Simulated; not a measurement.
# Trial structures of ScAl₄N: starts and ends

Level of theory: DFT PBE, scalar-relativistic, plane waves, PAW. Settings: cutoff 420 eV, Γ-centred meshes spaced at most about 0.3 Å⁻¹, and about 0.25 Å⁻¹ or finer for metals (2π included), Gaussian smearing. Collinear spin in cells that started with moments and kept them past the coarse steps, no spin elsewhere.

Each guess was relaxed in cell and atoms at zero pressure, within the symmetry of its start. All energies are static (0 K, no zero-point motion). Coordination counts Al or Sc atoms around N (for each partner element, those within 1.25 times its shortest distance or 1.15 times the sum of covalent radii, where it is the nearest in units of that sum or under 1.3; a plus sign parts groups by distance over the sum of covalent radii; the shortest distance is added where it exceeds 1.18 times the sum of covalent radii).

```csv
guess,made from,start group,V start (Å³/atom),end group,V end (Å³/atom),coordination at the end,gap on mesh (eV),largest moment (μB),E over the lowest end (meV/atom)
1,LaCeRh4 type,F-43m,14.4,F-43m,17.0,N 4 from 3.2 Å,0,-,615
2,random cell,F-43m,18.2,F-43m,21.5,N 4,0,0.1,155
3,BaSrGa4 type,P6/mmm,17.6,P6/mmm,16.5,N 2,0,-,442
4,GdFeNi4 type,Amm2,16.0,Amm2,19.9,N 3,0,-,234
5,SmCu4Pd type,R3m,14.9,R3m,16.5,N 3+3+1,0,-,0
6,CeAlNi4 type,P-6m2,15.5,P-6m2,16.9,N 6,0,-,62
7,LaCuNi4 type,P-6m2,15.4,?,?,?,?,?,?
```

Guess 7 as it starts:

```
Sc Al N
1.0
     5.13254    0.00000    0.00000
    -2.56627    4.44491    0.00000
     0.00000    0.00000    4.05034
Sc Al N
1 4 1
Direct
  0.00000 0.00000 0.00000
  0.33333 0.66667 0.00000
  0.66472 0.83236 0.50000
  0.16764 0.83236 0.50000
  0.16764 0.33528 0.50000
  0.66667 0.33333 0.00000
```

Task: Fill in the missing row: what does this guess relax into, and where does it rank?

Result: It ends in space group P-6m2 (No. 187), with a = 5.092 Å, c = 5.140 Å, 19.2 Å³/atom and no gap, with moments up to 0.9 μB. It lies 0.83 eV/atom over the lowest end, above guess 1 and so the highest of the set. The shortest distance is 2.54 Å (Al–Al) in this end and 1.92 Å (Al–N) in the lowest (guess 5).

```
Sc Al N
1.0
     5.09151    0.00000    0.00000
    -2.54575    4.40938    0.00000
     0.00000    0.00000    5.13993
Sc Al N
1 4 1
Direct
  0.00000 0.00000 0.00000
  0.33333 0.66667 0.00000
  0.66803 0.83402 0.50000
  0.16598 0.83402 0.50000
  0.16598 0.33197 0.50000
  0.66667 0.33333 0.00000
```

The zero of energy is the elements' standard structures at the same level (N₂ as a molecule); no fitted shifts are applied.

Task: Is the lowest end bound against the elements?

Result: Too close to call: its formation energy is −0.01 eV/atom. The formation energy is too near zero to say whether this cell lies below the elements.

A magnetic state wasn't ruled out in cells without spin, among them P6/mmm. The magnetic state reached may not be the lowest. Cells relaxed within their symmetry can be saddle points. A lower structure may well exist outside this small set. Some types were kept out of the candidates beforehand, so the set may lack a known form.

Time and hardware: 7 of the runs behind this (PBE cell relaxation; inputs of 6 atoms) took 76 s to 15 min of wall time each (median 4.2 min), on one thread of AMD EPYC (Zen 3). Launch command: `dft run input.yaml --threads 1 --pin off --max-ram 2560MiB --backend cpu --events-out ev --progress --plain --runs-dir out`. The hosts were shared, so the times are rough. The program was a development build.
